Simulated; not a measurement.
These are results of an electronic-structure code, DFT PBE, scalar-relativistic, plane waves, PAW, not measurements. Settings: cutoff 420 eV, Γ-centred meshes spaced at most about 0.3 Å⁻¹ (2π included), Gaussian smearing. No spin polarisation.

Temperature and zero-point effects are left out.

Compare these two cells of SnPb2O3, each relaxed at this level.

A.

```
Sn Pb O
1.0
     3.68858    0.00000    0.00000
    -1.84429    3.19441    0.00000
     0.00000    0.00000    9.02334
Sn Pb O
1 2 3
Direct
  0.00000 0.00000 0.00000
  0.33333 0.66667 0.33065
  0.66667 0.33333 0.66935
  0.33333 0.66667 0.84230
  0.66667 0.33333 0.15770
  0.00000 0.00000 0.50000
```

B.

```
Sn Pb O
1.0
     3.98539    0.00000    0.00000
     0.00000    3.98539    0.00000
     0.00000    0.00000   16.39074
Sn Pb O
2 4 6
Cartesian
  1.9927 0.0000 15.0199
  0.0000 1.9927 1.3709
  1.9927 0.0000 3.7089
  1.9927 0.0000 9.4124
  0.0000 1.9927 6.9783
  0.0000 1.9927 12.6819
  1.9927 1.9927 13.9045
  1.9927 1.9927 2.4863
  1.9927 1.9927 8.1954
  0.0000 0.0000 13.9045
  0.0000 0.0000 2.4863
  0.0000 0.0000 8.1954
```

Question: Which is lower in energy, and by how much?

Answer: B is lower, by 272 meV/atom. A has Sn and Pb ordered on rock salt sites, space group P-3m1 (No. 164), 17.7 Å³/atom and a gap of 0.14 eV on its mesh; B has space group P4/nmm (No. 129), 21.7 Å³/atom and a gap of 1.22 eV. Counting O atoms around Pb and Sn (those within 1.25 times the shortest such distance or 1.15 times the sum of covalent radii, 1.27 where that leaves under three; the shortest distance is added where it exceeds 1.18 times the sum of covalent radii), A has Sn 6 from 2.6 Å, Pb 6 from 2.6 Å and B has Sn 4, Pb 4. Both come from invented guesses. Shaken at random and relaxed again, B came back. The lowest form computed isn't among them: it has space group P4mm (No. 99), 21.3 Å³/atom and lies 7 meV/atom below the best shown. Checks on B: phonons real on a 2×2×1 q mesh, imaginary between its points (to 33i cm⁻¹, which can come from the interpolation).

Weakly bound directions are ill-defined at this level, which has no dispersion term (P4/nmm), and this can change margins and order among such cells. These runs have no spin–orbit coupling, which can matter for Pb. Kohn–Sham gaps at this level usually fall short of measured ones. The missing spin–orbit coupling can work the other way here. Cells without such a test can be saddle points. Some candidate types were left out of the draw beforehand, so a known form may be missing.
